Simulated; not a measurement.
Molecular dynamics on a 2×2×1 supercell (16 atoms) of GePbS2 (ordering on rocksalt), relaxed with r2SCAN. Forces come from PBEsol: a Nosé-Hoover thermostat at fixed volume, 800 K, steps of 3 fs. Classical nuclei, no spin polarisation; a few dozen steps show the first response, not equilibrium. The structure comes from a prototype and may be hypothetical.

```yaml
crystal:
  lattice:
    - [8.099921274, 0.0, 0.0]
    - [0.0, 8.099921274, 0.0]
    - [0.0, 0.0, 5.7341580393]
  atoms:
    - { symbol: Ge, position: [0.0, 0.0, 0.0] }
    - { symbol: S, position: [0.0, 0.0, 0.5] }
    - { symbol: Pb, position: [0.25, 0.25, 0.5] }
    - { symbol: S, position: [0.25, 0.25, 0.0] }
    - { symbol: Ge, position: [0.0, 0.5, 0.0] }
    - { symbol: S, position: [0.0, 0.5, 0.5] }
    - { symbol: Pb, position: [0.25, 0.75, 0.5] }
    - { symbol: S, position: [0.25, 0.75, 0.0] }
    - { symbol: Ge, position: [0.5, 0.0, 0.0] }
    - { symbol: S, position: [0.5, 0.0, 0.5] }
    - { symbol: Pb, position: [0.75, 0.25, 0.5] }
    - { symbol: S, position: [0.75, 0.25, 0.0] }
    - { symbol: Ge, position: [0.5, 0.5, 0.0] }
    - { symbol: S, position: [0.5, 0.5, 0.5] }
    - { symbol: Pb, position: [0.75, 0.75, 0.5] }
    - { symbol: S, position: [0.75, 0.75, 0.0] }
kpoints:
  mp_grid: { grid: [2, 2, 2] }
hamiltonian:
  xc: pbesol
scf:
  occupations: { method: fermi_dirac, width: 0.069 }
md:
  ensemble: nvt_nose_hoover
  temperature: 800
  timestep: 3.0
  n_steps: 30
  initial_velocities: maxwell_boltzmann
  seed: 6846
```

Command: `dft run input.yaml --threads 4 --pin off --max-ram 3686MiB --backend cpu --events-out ev --progress --plain --runs-dir out`.

Question: What wall time did it need on 4 threads of Arm Neoverse V1, with other jobs on the host, and how much host memory at the peak?

Answer: About 110 s, with a peak of 1.3 GiB.

Question: How do temperature and energy develop?

Answer: The temperature goes from 800 K to 610 K in 90 fs. The thermostat hasn't had time to restore it. By the last step the atoms have moved 0.48 Å in the root mean square, the drift of the whole cell taken out, 0.76 Å at most.
```tsv
step	t (fs)	T (K)	free energy F from step 0 (meV/atom)	kinetic energy (meV/atom)	largest force (eV/Å)
0	0	800	0.0	96.9	0.00
1	3	799	0.2	96.8	0.11
2	6	795	0.6	96.3	0.21
3	9	789	1.3	95.6	0.31
4	12	782	2.2	94.8	0.40
5	15	775	3.0	93.9	0.48
6	18	770	3.8	93.3	0.56
7	21	766	4.2	92.9	0.63
8	24	767	4.1	93.0	0.72
9	27	773	3.4	93.7	0.80
10	30	786	1.9	95.3	0.89
11	33	807	-0.6	97.8	0.97
12	36	836	-4.0	101.3	1.04
13	39	873	-8.5	105.8	1.11
14	42	917	-13.8	111.1	1.17
15	45	965	-19.7	117.0	1.22
16	48	1015	-25.9	123.0	1.25
17	51	1062	-31.8	128.7	1.26
18	54	1101	-36.7	133.4	1.25
19	57	1126	-40.1	136.5	1.21
20	60	1133	-41.4	137.3	1.13
21	63	1120	-40.3	135.7	1.50
22	66	1086	-36.9	131.7	1.89
23	69	1036	-31.4	125.5	2.24
24	72	974	-24.6	118.0	2.52
25	75	907	-17.2	109.9	2.69
26	78	840	-9.8	101.8	2.74
27	81	776	-2.8	94.0	2.68
28	84	716	3.8	86.7	2.53
29	87	660	10.0	80.0	2.48
30	90	610	15.5	73.9	2.91
```

Positions (Å) and forces (eV/Å) at step 30:
```
Ge  -0.044   0.079   0.191     0.829  -0.132  -1.199
S   -0.052  -0.268   2.418    -0.214   0.305   1.076
Pb   1.838   1.917   2.731     0.429   0.092   0.237
S    2.561   2.327   0.053    -1.876  -1.668   0.517
Ge  -0.340   4.206   0.175     1.166   1.136  -1.358
S   -0.162   4.184   2.398     0.473   0.152   1.175
Pb   2.180   5.894   2.761    -0.532   0.389   0.328
S    2.734   6.146   0.123    -1.547  -0.607   0.150
Ge   3.923  -0.112  -0.018     1.332   1.270   0.377
S    3.955  -0.035   3.402    -0.450   0.525  -0.738
Pb   6.392   2.151   2.766    -1.357  -0.922   0.308
S    6.870   2.204  -0.180    -0.893  -0.866  -0.316
Ge   3.792   4.031  -0.192     2.657   0.922   0.737
S    3.933   3.831   3.238     0.047  -0.175  -0.791
Pb   5.756   6.103   3.158     0.609  -0.168  -0.476
S    6.424   6.547  -0.001    -0.672  -0.252  -0.027
```
